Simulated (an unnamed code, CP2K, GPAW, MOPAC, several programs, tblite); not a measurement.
# What each method gives for SnCl2 (CdI2 type)

SnCl2 in the CdI2-type structure, relaxed with r2SCAN+rVV10 in the unnamed code, was computed with several methods. The symmetry is P-3m1 (No. 164, trigonal); a = 4.230 Å, c = 5.734 Å in the conventional setting, 29.62 Å³ an atom. Sn has 6 Cl at 2.86 Å; Cl has 3 Sn at 2.86 Å. Values at 0 K without nuclear motion; spin polarisation is off, and the phase may be a hypothetical one.

```cif
data_structure
_symmetry_space_group_name_H-M 'P-3m1'
_symmetry_Int_Tables_number 164
_cell_length_a 4.2303
_cell_length_b 4.2303
_cell_length_c 5.7343
_cell_angle_alpha 90.000
_cell_angle_beta 90.000
_cell_angle_gamma 120.000
_cell_volume 88.87
loop_
_atom_site_label
_atom_site_type_symbol
_atom_site_symmetry_multiplicity
_atom_site_Wyckoff_symbol
_atom_site_fract_x
_atom_site_fract_y
_atom_site_fract_z
_atom_site_occupancy
Sn1 Sn 1 a 0.00000 0.00000 0.00000 1
Cl1 Cl 2 d 0.33333 0.66667 0.25955 1
```

Gaps and times are for a single point on this cell; volume and bulk modulus come from each method's own relaxation or energy curve at fixed shape, which is too stiff where a cell has free coordinates or axes. Times are rough, from shared hosts (Arm Neoverse V2), and each method has its own mesh and cell size. A double dagger marks a value from a curve with shape and coordinates held. PM6 (MOPAC), PM7 (MOPAC), GFN1-xTB (tblite), GFN2-xTB (tblite) treat a cluster of cells at its zone centre, which samples few k points: where these miss a band edge, the gap comes out too large for that reason alone. Gaps from k meshes are read at a limited set of points (mesh, symmetry points, PBE's band edges), so each method's own least gap may be somewhat smaller. xTB and the PM methods were fitted mostly to molecules, and can miss a solid's gap by electronvolts. Minimal bases can be far off for gaps. Curves at held shape can't give the bulk modulus of a layered or molecular crystal, so none is listed. GLLB-SC's gap includes the derivative discontinuity. d marks a direct gap, i an indirect one (no mark: not told apart), a dash a value that wasn't computed or didn't pass its checks.

```csv
method,kind,gap (eV),own volume (Å³/atom),bulk modulus (GPa),atoms computed,processor time
light PBE (260 eV and a coarse mesh),light plane-wave,2.07 i,–,–,3,0.92 s
GFN1-xTB (tblite),tight binding,4.36,–,–,54,–
GFN2-xTB (tblite),tight binding,5.40,–,–,54,–
PBE/SZV (CP2K),small basis,1.76 i,–,–,3,–
PM7 (MOPAC),semi-empirical,7.10,–,–,54,–
PBE,semilocal,2.04 i,–,–,3,5.5 s
PM6 (MOPAC),semi-empirical,6.27,–,–,54,–
PBE/single zeta (GPAW),small basis,1.75 i,–,–,3,–
PBE/DZVP (CP2K),small basis,2.01 i,–,–,3,–
r2SCAN,semilocal,2.29 i,–,–,3,15 s
GLLB-SC (GPAW),model potential,3.66,–,–,3,–
```

Against r2SCAN (2.29 eV) and with closed or daggered gaps left aside, the nearest gap at the points sampled is that of light PBE (260 eV and a coarse mesh) (-0.22 eV) and the farthest that of PM7 (MOPAC) (+4.81 eV). r2SCAN is only a yardstick of convenience: semilocal gaps usually lie below measured ones, which GLLB-SC and hybrids aim to mend.

Relaxed on its own, the cell leaves this structure with PBE/SZV (CP2K), PBE/DZVP (CP2K), so no volume is listed.

No spin-orbit coupling is included; it can move band edges with weight on the heavy atoms by tenths of an eV.
